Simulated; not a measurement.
# AlP: the cost of one run

Computed with an electronic-structure code (DFT PBE, scalar-relativistic, plane waves, PAW, unless a step's input says otherwise).

### Step 1. The structure to begin with

It takes space group P6_222 (No. 180, hexagonal). The conventional cell has a = 3.617 Å, b = 3.617 Å, c = 7.922 Å, α = 90.00°, β = 90.00°, γ = 120.00°. Al (site symmetry 222) has 4 P at 2.24 Å as nearest neighbours. P (site symmetry 222) has 4 Al at 2.24 Å as nearest neighbours.

Structure file:

```cif
data_structure
_symmetry_space_group_name_H-M 'P 1'
_symmetry_Int_Tables_number 1
_cell_length_a 3.6174
_cell_length_b 3.6174
_cell_length_c 7.9223
_cell_angle_alpha 90.000
_cell_angle_beta 90.000
_cell_angle_gamma 120.000
_cell_volume 89.78
loop_
_atom_site_label
_atom_site_type_symbol
_atom_site_fract_x
_atom_site_fract_y
_atom_site_fract_z
_atom_site_occupancy
Al1 Al 0.00000 0.50000 0.16667 1
Al2 Al 0.50000 0.50000 0.83333 1
Al3 Al 0.50000 0.00000 0.50000 1
P1 P 0.50000 0.50000 0.33333 1
P2 P 0.50000 0.00000 0.00000 1
P3 P 0.00000 0.50000 0.66667 1
```

A structure generator made this guess: 4-connected net, two elements alternating (P6_222, No. 180). The dimensions are guesses.

### Step 2. Probe: one point on a coarse mesh

input.yaml

```yaml
crystal:
  lattice:
    - [3.61744999, 0.0, 0.0]
    - [-1.80872499, 3.13280359, 0.0]
    - [0.0, 0.0, 7.92233205]
  atoms:
    - { symbol: Al, position: [0.0, 0.5, 0.16666667] }
    - { symbol: Al, position: [0.5, 0.5, 0.83333333] }
    - { symbol: Al, position: [0.5, 0.0, 0.5] }
    - { symbol: P, position: [0.5, 0.5, 0.33333333] }
    - { symbol: P, position: [0.5, 0.0, 0.0] }
    - { symbol: P, position: [0.0, 0.5, 0.66666667] }
basis:
  ecutwfc: 420
kpoints:
  mp_grid: { grid: [6, 6, 2] }
hamiltonian:
  xc: pbe
scf:
  occupations: { method: gaussian, width: 0.1 }
  lower_state_search: "off"
output:
  forces: true
  stress: true
  eigenvalues: true
```

Launch:

```sh
dft run input.yaml --threads 1 --pin off --max-ram 2048MiB --backend cpu --events-out ev --progress --plain --runs-dir out
```

Q: Estimate wall time and peak memory on 1 thread of AMD EPYC 7R43 (Zen 3), shared host.

About 2.6 s, with a peak of 0.34 GiB.
